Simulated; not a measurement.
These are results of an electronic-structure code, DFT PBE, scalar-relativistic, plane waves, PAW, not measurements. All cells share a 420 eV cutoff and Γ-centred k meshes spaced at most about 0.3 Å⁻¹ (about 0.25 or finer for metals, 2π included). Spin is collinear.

These are static total energies at zero pressure.

Compare these two cells of Ni₂Pt₃, each relaxed at this level.

A. (parallel moments up to 0.8 μB)

```xyz
10
Lattice="2.7188 0.0000 0.0000 -1.3594 2.3545 0.0000 0.0000 0.0000 22.0395" Properties=species:S:1:pos:R:3 pbc="T T T"
Ni    0.0000    0.0000    0.0000
Ni    0.0000    0.0000    9.1336
Ni    0.0000    0.0000   12.9059
Ni    0.0000    1.5697   11.0198
Pt    0.0000    0.0000    4.5682
Pt    0.0000    0.0000   17.4713
Pt    0.0000    1.5697    2.1189
Pt    0.0000    1.5697    7.0172
Pt    0.0000    1.5697   15.0223
Pt    0.0000    1.5697   19.9207
```

B. (parallel moments up to 0.9 μB)

```xyz
10
Lattice="2.7214 0.0000 0.0000 -1.3607 2.3568 0.0000 0.0000 0.0000 22.0061" Properties=species:S:1:pos:R:3 pbc="T T T"
Ni    0.0000    1.5712    0.9379
Ni    0.0000    1.5712   10.0651
Ni    1.3607    0.7856   11.9409
Ni    1.3607    0.7856   21.0681
Pt    0.0000    1.5712    5.5015
Pt    0.0000    1.5712   14.0588
Pt    0.0000    1.5712   18.9503
Pt    1.3607    0.7856    3.0558
Pt    1.3607    0.7856    7.9472
Pt    1.3607    0.7856   16.5045
```

Task: Which arrangement of the elements on these sites is preferred, and by what margin?

Result: They are level within the accuracy (under 1 meV/atom apart). The two share one framework of sites and differ in which element sits where. A has Ni and Pt ordered on hcp sites, space group P-6m2 (No. 187), 14.1 Å³/atom and no gap on its mesh; B has Ni and Pt ordered on hcp sites, space group P6_3/mmc (No. 194), 14.1 Å³/atom and no gap. Counting all near atoms (those within 1.25 times the shortest distance at each site; a plus sign parts nearer from farther groups; a slash parts the counts of unlike sites), A has Ni 12/6+6, Pt 12 and B has Ni 12, Pt 12. Even the lower one lies +0.05 eV/atom against the reference forms of the elements (uncorrected), so neither is stable at this level. In A, Ni on a site of symmetry -6m2 is surrounded by 6 Pt at 2.64 Å and 6 Ni at 2.72 Å; Ni on a site of symmetry 3m has 3 Ni at 2.45 Å, 3 Pt at 2.63 Å and 6 Ni at 2.72 Å; Pt on its first site has 6 Pt at 2.72 Å and 6 Pt at 2.91 Å; 3 more sites not described. In B, Ni is surrounded by 3 Ni at 2.45 Å, 3 Pt at 2.64 Å and 6 Ni at 2.72 Å; around Pt on a site of symmetry -6m2 lie 6 Pt at 2.72 Å and 6 Pt at 2.91 Å; Pt on a site of symmetry 3m has 3 Ni at 2.64 Å, 6 Pt at 2.72 Å and 3 Pt at 2.91 Å. Both come from invented guesses. The lowest form computed isn't among them: it has Ni and Pt ordered on hcp sites, space group P-6m2 (No. 187), 14.1 Å³/atom and lies 52 meV/atom below the best shown.

For metals, differences of a few meV/atom aren't resolved. These runs have no spin–orbit coupling, which can matter for Pt. The magnetic state reached may not be the lowest. Cells relaxed within their symmetry can be saddle points.
